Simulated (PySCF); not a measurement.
Molecule: ClH, in a box.

```
Cl H
1.0
    11.00000    0.00000    0.00000
     0.00000   10.00000    0.00000
     0.00000    0.00000   10.00000
Cl H
1 1
Direct
  0.55082 0.48425 0.53148
  0.45155 0.51995 0.47532
```

Base run:

- Program: PySCF 2.14.0
- Functional: TPSSh
- Dispersion: D3(BJ)
- Potentials or basis: 6-31g* (all-electron)
- k mesh: 1 × 1 × 1
- Occupations: fixed
- Spin: no spin polarisation

Its results: gap between the frontier levels 8.84 eV.

Problem. The run is repeated on the same cell with these changes: functional from TPSSh to r2SCAN. What comes out?

Solution. Gap between the frontier levels 8.28 eV.

TPSSh gives the wider gap, since exact exchange removes part of the self-interaction.

Caveats: this is a molecule in a periodic box at the Γ point, so its band gap is the HOMO-LUMO gap; the basis of atomic orbitals isn't converged, which shifts pressures, moduli and gaps; these D3(BJ) parameters were fitted with the three-body term, which the run leaves out (some runs).

Cost: of two timed runs behind this (inputs of 2 atoms), the shorter needed 5.1 s of wall time and the longer 5.2 s, on 2 threads of Intel Xeon at 2.5 GHz (Skylake/Cascade Lake). The hosts were shared, so the times are rough.
